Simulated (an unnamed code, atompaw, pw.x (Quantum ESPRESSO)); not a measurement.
# pw.x on bcc Al: one setting changed

Potential: PAW, atompaw 4.2.0.5, PBEsol; core [Ne], reference 3s2 3p1; waves: 3s (bound): rc 2.95 bohr; 3s channel at 3.8 Ry: rc 2.95 bohr; 3p (bound): rc 2.95 bohr; 3p channel at 2.5 Ry: rc 2.95 bohr; 3d channel at 0.3 Ry: rc 2.95 bohr; 3d channel at 1.25 Ry: rc 2.95 bohr; local part: bessel scheme, radius 2.60 bohr; core correction: smooth core density matched at 1.80 bohr; augmentation: besselshape compensation charge, radius 2.30 bohr; PAW radius 2.95 bohr; waves and projectors: custom polynom vanderbiltortho.

The reference run (k-mesh 14³, cutoffs 40/400 Ry, Fermi–Dirac 0.01 Ry, mixing_beta 0.4, conv_thr 1e-9, no spin) gives 0.30 GPa at 16.575 Å³/atom, where all-electron LAPW gives 0.16 GPa. This run, with its own iteration cap, changes tot_charge to 3, a wrong or extreme entry chosen on purpose.

```
&control
  calculation='scf', prefix='x', pseudo_dir='./', outdir='./tmp', tstress=.true., disk_io='none'
/
&system
  ibrav=0, nat=1, ntyp=1, ecutwfc=40, ecutrho=400, nbnd=8,
  occupations='smearing', smearing='fd', degauss=0.01, tot_charge=3
/
&electrons
  conv_thr=1e-09, mixing_beta=0.4, electron_maxstep=70
/
ATOMIC_SPECIES
Al 1.0 Al.UPF
CELL_PARAMETERS angstrom
  -1.60619344 1.60619344 1.60619344
  1.60619344 -1.60619344 1.60619344
  1.60619344 1.60619344 -1.60619344
ATOMIC_POSITIONS crystal
Al 0.0000 0.0000 0.0000
K_POINTS automatic
14 14 14 0 0 0
```

```bash
pw.x < Al.scf.in > Al.scf.out
```

Problem. How does the run end?

Solution. It stops with "efermig: internal error, cannot bracket Ef".

```
Message from routine setup:
     using ibrav=0 with symmetry is DISCOURAGED, use correct ibrav instead
     lattice parameter (alat)  =       5.2572  a.u.
     unit-cell volume          =     111.8536 (a.u.)^3
     number of electrons       =         0.00
     number of Kohn-Sham states=            8
     kinetic-energy cutoff     =      40.0000  Ry
     charge density cutoff     =     400.0000  Ry
     scf convergence threshold =      1.0E-09
     Exchange-correlation= SLA PW PSX PSC
     number of k points=   104  Fermi-Dirac smearing, width (Ry)=  0.0100
     iteration #  1     ecut=    40.00 Ry     beta= 0.40
     Error in routine efermig (1):
     internal error, cannot bracket Ef
```

The run took about 1.7 s on one core of a shared host (AMD EPYC 9R45 96-Core Processor, 96 threads, 376 GiB, load 34).

The version of Quantum ESPRESSO was 7.5.
